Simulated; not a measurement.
Computed with DFT PBE, scalar-relativistic, plane waves, PAW. All cells share a 420 eV cutoff and Γ-centred k meshes spaced at most about 0.3 Å⁻¹ (about 0.25 or finer for metals, 2π included). Spin is collinear in cells that carry moments; the others ran without spin or lost their moments.

All energies are static (0 K, no zero-point motion).

Question: Order these relaxed structures of Te₃MoF by energy, lowest first, with the energy over the lowest of them.
1.
(parallel moments up to 1.6 μB)
```xyz
5
Lattice="5.8777 0.0000 0.0000 0.0000 5.8777 0.0000 0.0000 0.0000 4.1077" Properties=species:S:1:pos:R:3 pbc="T T T"
Te    2.9389    0.0000    0.0000
Te    0.0000    2.9389    0.0000
Te    0.0000    0.0000    0.0000
Mo    2.9389    2.9389    0.0000
F     2.9389    2.9389    2.0539
```

2.
(no moments)
```xyz
5
Lattice="5.2434 0.0000 0.0000 0.0000 5.2434 0.0000 0.0000 0.0000 5.2434" Properties=species:S:1:pos:R:3 pbc="T T T"
Te    2.6217    0.0000    0.0000
Te    0.0000    0.0000    2.6217
Te    0.0000    2.6217    0.0000
Mo    0.0000    0.0000    0.0000
F     2.6217    2.6217    2.6217
```

Answer: 1 (0 meV/atom), 2 (404 meV/atom). Forms: cell 1 P4/mmm; cell 2 antiperovskite type, Pm-3m. Counting F or Te atoms around Mo (for each partner element, those within 1.25 times its shortest distance or 1.15 times the sum of covalent radii, where it is the nearest in units of that sum or under 1.3): cell 1 has Mo 6; cell 2 has Mo 6. Cell 1 holds Te–Te nets (shortest 2.94 Å); in cell 2 the shortest Te–Te distance is 3.71 Å. Both come from invented guesses.

Spin–orbit coupling, which can matter for Te, is left out. Another magnetic order may lie lower. Cells relaxed within their symmetry can be saddle points. Some candidate types were left out of the draw beforehand, so a known form may be missing.
